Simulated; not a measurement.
**Antifluorite Mg2Ge, cell of 3 atoms**

Wanted: energy, pressure and frontier levels of the defect-free cell (PBEsol, HSE06 and r²SCAN).

All numbers are computed with an electronic-structure code (PAW, plane waves).

## Step 1: The system as built

3 atoms (1 Ge, 2 Mg); a = 4.500 Å, b = 4.500 Å, c = 4.500 Å, α = 60.00°, β = 60.00°, γ = 60.00°.

The runs, in order: (2) PBEsol single point at a 7×7×7 mesh, on 7 threads of Arm Neoverse-V2; (3) HSE06 single point at a 7×7×7 mesh, on 7 threads of Arm Neoverse-V2; (4) r²SCAN single point at a 7×7×7 mesh, on 7 threads of Arm Neoverse-V2.

## Step 2: PBEsol on the given atoms

in.yaml

```yaml
crystal:
  lattice:
    - [0.000000, 3.181848, 3.181848]
    - [3.181848, 0.000000, 3.181848]
    - [3.181848, 3.181848, 0.000000]
  atoms:
    - { symbol: Ge, position: [0.000000, 0.000000, 0.000000] }
    - { symbol: Mg, position: [0.250000, 0.250000, 0.250000] }
    - { symbol: Mg, position: [0.750000, 0.750000, 0.750000] }
kpoints:
  mp_grid: { grid: [7, 7, 7] }
  band_path: { path: [VBM, CBM], npoints: 2 }
hamiltonian:
  xc: pbesol
scf:
  occupations: { method: fermi_dirac, width: 0.01 }
output:
  forces: true
  eigenvalues: true
  stress: true
  populations: true
```

Only the run's report was kept, not its log:

```tsv
item	value
plane waves	1243
k points	20
bands	21
electrons	34
SCF iterations	6
free energy (eV)	-8078.4432
E at zero smearing (eV)	-8078.4432
Fermi energy (eV)	7.011
largest force (eV/Å)	0.000 on atom 1
pressure (GPa)	-0.02
```

Run time: 4.6 s. Hardware: 7 threads of Arm Neoverse-V2, shared host; peak memory 0.5 GiB.

Spacing of the frontier levels at a 7×7×7 mesh: 0.22 eV (6.907 to 7.122 eV).

Between the zone's band edges, which the band path joins, the gap is 0.077 eV.

## Step 3: HSE06 on the same atoms

Changes to in.yaml since step 2:

```diff
@@ -13,3 +13,3 @@
 hamiltonian:
-  xc: pbesol
+  xc: hse06
 scf:
@@ -19,3 +19,2 @@
   eigenvalues: true
-  stress: true
   populations: true
```

Only the run's report was kept, not its log:

```tsv
item	value
plane waves	1243
k points	20
bands	21
electrons	34
SCF iterations	14
outer exchange loops	2
free energy (eV)	-8144.9629
E at zero smearing (eV)	-8144.9629
Fermi energy (eV)	7.048
largest force (eV/Å)	0.000 on atom 1
```

It took 17 min on 7 threads of Arm Neoverse-V2, shared host; peak memory 3.2 GiB.

At a 7×7×7 mesh the filled levels end at 6.723 eV and the empty ones begin at 7.381 eV, a spacing of 0.66 eV.

Between the zone's band edges, which the band path joins, the gap is 0.511 eV.

## Step 4: Single point with r²SCAN

Changes to in.yaml since step 3:

```diff
@@ -13,3 +13,3 @@
 hamiltonian:
-  xc: hse06
+  xc: r2scan
 scf:
```

The log of this run was not kept. Its report gave:

```tsv
item	value
plane waves	1639
k points	20
bands	21
electrons	34
SCF iterations	6
free energy (eV)	-8156.7680
E at zero smearing (eV)	-8156.7680
Fermi energy (eV)	7.148
largest force (eV/Å)	0.000 on atom 1
```

Wall time 3.8 s (7 threads of Arm Neoverse-V2, shared host); peak memory 0.7 GiB.

Top filled level 6.862 eV, lowest empty level 7.440 eV: 0.58 eV apart at a 7×7×7 mesh.

Between the zone's band edges, which the band path joins, the gap is 0.435 eV.

## Step 5: What came out

| level | time | top filled to lowest empty (eV) | gap over the zone (eV) | energy (eV/atom) | pressure (GPa) |
| --- | --- | --- | --- | --- | --- |
| PBEsol | 4.6 s (7 CPU threads) | 0.22 | 0.08 | -2692.8144 | -0.02 |
| HSE06 | 17 min (7 CPU threads) | 0.66 | 0.51 | -2714.9876 | - |
| r²SCAN | 3.8 s (7 CPU threads) | 0.58 | 0.44 | -2718.9227 | - |

**In words.** At the same k points, PBEsol gives a spacing 0.44 eV smaller and r²SCAN gives a spacing 0.08 eV smaller than the 0.66 eV of HSE06. The price of HSE06 is about 230 times the time of PBEsol here. No spin–orbit coupling is included; with elements this heavy it would shift the edges.
